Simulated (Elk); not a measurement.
## A metal with nuclear charge 72.46 (Hf–Ta)

The nuclei carry fractional charges, and the cell as many electrons: an alchemical model of alloying.

Elk 11.2.3 (with local patches), all-electron APW+lo, LDA, scalar-relativistic bands, R·Kmax = 7.5, lmax = 8, energies extrapolated to zero smearing, Fermi–Dirac smearing of 0.082 eV, spheres of 2.60 bohr, meshes bcc 16×16×16, fcc 15×15×15, hcp 14×14×8; all structures at 20.61 Å³/atom, hcp at c/a = 1.62. For eight real non-magnetic metals such differences agreed with a second LAPW code within 2 meV/atom on the same meshes, but the meshes themselves leave up to 10 meV/atom. N(EF) comes from the interpolated density of states. The volume was set, not relaxed.

Problem. Which structure is lowest at this volume?

Solution. bcc, 28 meV/atom below fcc:

```csv
structure,"E − E(bcc, no spin) (meV/atom)","N(EF), interpolated DOS (states/eV/atom)"
bcc,0.0,1.83
fcc,27.7,1.54
hcp,50.0,1.55
```

Cost: 3 timed runs behind this needed 33 to 87 s of wall time each, on one thread of Arm Neoverse N1. Launch command: `OMP_NUM_THREADS=1 elk`. The hosts were shared with other jobs.
